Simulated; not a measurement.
A crystal relaxed with r2SCAN in a PAW code has space group Fm-3m (No. 225) and a = 7.314 Å.

```json
{"atom": "Cs", "site": "4a", "x": "0.0000", "y": "0.0000", "z": "0.0000"}
{"atom": "Xx", "site": "4b", "x": "0.5000", "y": "0.0000", "z": "0.0000"}
```

With r2SCAN the gap is 4.91 eV and direct, at Γ. HSE06 gives a direct gap of 5.47 eV at Γ. The PBE gap is direct at Γ: 4.35 eV. Meshes: r2SCAN 6×6×6, HSE06 4×4×4, PBE 6×6×6. r2SCAN's ε∞ is 2.4 in all directions.

Task: Which element is Xx?
A. I
B. Br
C. Cl
D. H

Result: B. Xx is Br: CsBr in the rocksalt structure. Cs has 6 Br at 3.66 Å; Br has 6 Cs at 3.66 Å.

These are computed values for a spin-unpolarised cell that may be hypothetical; none is a measurement.

Spin-orbit coupling is left out.

The meshes of the hybrids are coarse, so their gaps aren't converged to the digits shown.

Time and hardware: 8 timed runs behind this (inputs of 2 atoms) took 1.9 to 63 s of wall time each (median 11 s), on 2 threads (processor not recorded). The program was a development build.
